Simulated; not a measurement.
Level of theory: DFT PBE, scalar-relativistic, plane waves, PAW. All cells share a 420 eV cutoff and Γ-centred k meshes spaced about 0.3 Å⁻¹ or finer (0.25 for metals, 2π included). No spin polarisation.

These are static total energies at zero pressure.

Two relaxed structures of Sc₄BSb₃:

1.

```
Sc B Sb
1.0
    -2.85895    2.85895    5.70630
     2.85895   -2.85895    5.70630
     2.85895    2.85895   -5.70630
Sc B Sb
4 1 3
Cartesian
  0.0000 0.0000 2.4659
  0.0000 0.0000 8.9467
  2.8590 0.0000 0.0000
  0.0000 2.8590 0.0000
  0.0000 0.0000 0.0000
  0.0000 2.8590 2.8532
  2.8590 0.0000 2.8532
  0.0000 0.0000 5.7063
```

2.

```
Sc B Sb
1.0
     3.82678    0.00000    0.00000
    -1.91339    3.31409    0.00000
     0.00000    0.00000   28.85721
Sc B Sb
8 2 6
Direct
  0.00000 0.00000 0.19815
  0.33333 0.66667 0.06519
  0.00000 0.00000 0.80185
  0.66667 0.33333 0.93481
  0.00000 0.00000 0.30185
  0.33333 0.66667 0.43481
  0.00000 0.00000 0.69815
  0.66667 0.33333 0.56519
  0.66667 0.33333 0.75000
  0.33333 0.66667 0.25000
  0.66667 0.33333 0.13001
  0.33333 0.66667 0.86999
  0.00000 0.00000 0.00000
  0.66667 0.33333 0.36999
  0.33333 0.66667 0.63001
  0.00000 0.00000 0.50000
```

Question: Which is lower in energy, and by how much?

Answer: Cell 1 is lower, by 7 meV/atom. Cell 1 has space group I4/mmm (No. 139), 23.3 Å³/atom and no gap on its mesh; cell 2 has space group P6_3/mmc (No. 194), 22.9 Å³/atom and no gap. The shortest distance is 2.47 Å (Sc–B) in cell 1 and 2.67 Å (Sc–B) in cell 2. In cell 1, around Sc on a site of symmetry 4mm lie 1 B at 2.47 Å, 4 Sb at 2.89 Å and 1 Sb at 3.24 Å; around B lie 2 Sc at 2.47 Å and 4 Sc at 2.86 Å; Sb on a site of symmetry -4m2 is surrounded by 6 Sc at 2.85–2.89 Å; 2 more sites not described. In cell 2, Sc on its first site has 3 B at 2.67 Å, 3 Sb at 2.96 Å and 1 Sc at 2.99 Å; around B lie 6 Sc at 2.67 Å; around Sb on a site of symmetry 3m lie 6 Sc at 2.89–2.96 Å; 2 more sites not described. Both come from trial cells of a structure search, whose lowest cell (Pmm2, 22.8 Å³/atom) lies 34 meV/atom below the lower of the two.

The k mesh leaves some 4 meV/atom of noise in the energy of each metallic cell. Spin–orbit coupling, which can matter for Sb, is left out. A magnetic state wasn't ruled out in cells without spin, among them I4/mmm. Trial moments fell under 0.15 μB along the way in I4/mmm and P6_3/mmc; another start might hold them. Cells relaxed within their symmetry can be saddle points. Some structure types and database cells were kept out of the candidates from the start, so a known form may be missing.

Wall times with 8 to 16 atoms in the input, where recorded: PBE single point (2 runs), 34 to 55 s each; PBE cell relaxation (3 runs), 1.9 to 7.8 min each. They ran on one thread of Intel Xeon Platinum 8488C (Sapphire Rapids). Launch command: `dft run input.yaml --threads 1 --pin off --max-ram 2560MiB --backend cpu --events-out ev --progress --plain --runs-dir out`. This isn't a like-for-like benchmark. The hosts were shared with other jobs. The program was a development build.
